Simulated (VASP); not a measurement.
# Mo: self-consistent run

Mo, I4/mmm (no. 139), 1 atom in the cell. TPSS; PAW potentials Mo_sv (PBE set).

What the run is for: energy.

## Input

INCAR:
```
METAGGA = TPSS ; ISMEAR = 1
SIGMA = 0.05 ; LWAVE = F
LCHARG = F ; ISIF = 2
PREC = Accurate ; LASPH = T
LREAL = F ; ALGO = Normal
EDIFF = 1E-7 ; NELM = 120
GGA_COMPAT = F ; ENCUT = 640
LMIXTAU = T ; KPAR = 2
NBANDS = 25
```

KPOINTS:
```
Automatic mesh
0
Gamma
  19 19 19
  0 0 0
```

POSCAR:
```
Mo
1.0
   -1.5838089719      1.5838089719      1.5679708822
    1.5838089719     -1.5838089719      1.5679708822
    1.5838089719      1.5838089719     -1.5679708822
Mo
1
Direct
    0.0000000000      0.0000000000      0.0000000000
```

Commands:
```
cat potpaw_PBE.64/Mo_sv/POTCAR > POTCAR
mpirun -np 2 vasp_std > vasp.out
```

## Result

- Pressure (GPa): -1.04
- Gap on the mesh (eV): 0.000
- Fermi level (eV): 12.552

VASP 6.6.1 took 339 s on 2 cores (Intel Xeon Platinum 8488C (Sapphire Rapids)), a shared host.
